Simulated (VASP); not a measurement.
# BN: forces in the RPA

BN, P1 (no. 1), 2 atoms in the cell. PBE, RPA forces; PAW potentials N_GW, B_GW (PBE set).

## Input

INCAR.step1:
```
ISMEAR = 0 ; SIGMA = 0.05
EDIFF = 1E-8 ; PREC = Accurate
LASPH = T ; LREAL = F
LCHARG = F ; ENCUT = 600
GGA = PE ; LWAVE = T
ALGO = Normal
```

INCAR.step2:
```
ISMEAR = 0 ; SIGMA = 0.05
EDIFF = 1E-8 ; PREC = Accurate
LASPH = T ; LREAL = F
LCHARG = F ; ENCUT = 600
GGA = PE ; ALGO = RPAR
LRPAFORCE = T ; LFOCKSTD = T
NOMEGA = 14 ; ISIF = 0
PRECFOCK = Normal ; LWAVE = F
MAXMEM = 3500
```

KPOINTS:
```
Automatic mesh
0
Gamma
  3 3 3
  0 0 0
```

POSCAR:
```
BN
1.0
    0.0000000000      1.8130010000      1.8130010000
    1.8130010000      0.0000000000      1.8130010000
    1.8130010000      1.8130010000      0.0000000000
N B
1 1
Direct
    0.2605220000      0.2249250000      0.2730030000
   -0.0106120000     -0.0050450000      0.0312970000
```

Commands (each step's output is kept before the next begins):
```
cat potpaw_PBE.64/N_GW/POTCAR potpaw_PBE.64/B_GW/POTCAR > POTCAR
cp INCAR.step1 INCAR
mpirun -np 8 vasp_std > vasp.out
cp INCAR.step2 INCAR
mpirun -np 8 vasp_std > vasp.out
```

## Result

- RPA forces (eV/Å): 
```
     1.363      -0.636      -0.171
    -1.366       0.631       0.174
```
- PBE forces (eV/Å): 
```
     1.248      -0.577      -0.163
    -1.248       0.577       0.163
```

VASP 6.6.1 took 350 s on 8 cores (AMD EPYC 7R43 (Zen 3)), a shared host.
